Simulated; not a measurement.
Theory: DFT PBE, scalar-relativistic, plane waves, PAW. Settings: cutoff 420 eV, Γ-centred meshes spaced at most about 0.3 Å⁻¹ (2π included), Gaussian smearing. No spin polarisation.

Each guess is relaxed in cell and atoms at zero pressure, on a coarse mesh first where it starts far from rest and then on a converged one. The steps can't lower the symmetry of the start, but it can rise. Energies are static (0 K, no zero-point motion).

Two unrelaxed guesses for Mg2ZnS3:

A.

```
Mg Zn S
1.0
    -1.91660    1.91660    8.13146
     1.91660   -1.91660    8.13146
     1.91660    1.91660   -8.13146
Mg Zn S
2 1 3
Direct
  0.83333 0.83333 0.00000
  0.16667 0.16667 0.00000
  0.50000 0.50000 0.00000
  0.41667 0.91667 0.50000
  0.08333 0.58333 0.50000
  0.75000 0.25000 0.50000
```

B.

```
Mg Zn S
1.0
     3.56792    0.00000    0.00000
     0.00000    4.51343    0.00000
     0.00000    0.00000    7.85032
Mg Zn S
2 1 3
Direct
  0.00000 0.00000 0.00786
  0.00000 0.50000 0.49683
  0.50000 0.00000 0.32883
  0.50000 0.50000 0.83735
  0.50000 0.50000 0.18187
  0.50000 0.00000 0.64727
```

Task: Where do they end, and which end is lower?

Result: A ends lower, by 0.36 eV/atom. A: I-4m2 at 19.9 Å³/atom → I-4m2 at 22.1 Å³/atom; B: Pmm2 at 21.1 Å³/atom → Pmm2 at 19.9 Å³/atom. Counting S atoms around Mg and Zn (those within 1.25 times the shortest such distance or 1.15 times the sum of covalent radii, 1.27 where that leaves under three; a plus sign parts nearer from farther groups; a slash parts the counts of unlike sites), the end of A has Mg 4, Zn 4 and the end of B has Mg 6/4+4, Zn 3. End of A. Conventional cell: a = 3.964 Å, c = 16.876 Å. Around Mg lie 4 S at 2.45–2.46 Å; Zn has 4 S at 2.38 Å; around S on a site of symmetry 2mm lie 2 Zn at 2.38 Å and 2 Mg at 2.45 Å; 1 more site not described. End of B. Conventional cell: a = 3.443 Å, b = 3.527 Å, c = 9.856 Å. Mg on its first site has 4 S at 2.72 Å and 4 S at 3.19 Å; Zn has 3 S at 2.26 Å; around S on its first site lie 6 Mg at 2.72 Å, 1 S at 3.17 Å and 6 S at 3.44–3.53 Å; 3 more sites not described.

Ends held by symmetry can be saddle points. Neither end is the lowest form computed: that has Mg and Zn ordered on wurtzite sites, space group Cmc2_1 (No. 36) and lies 7 meV/atom below the better end. Some structure types and database cells were kept out of the candidates from the start, so a known form may be missing.
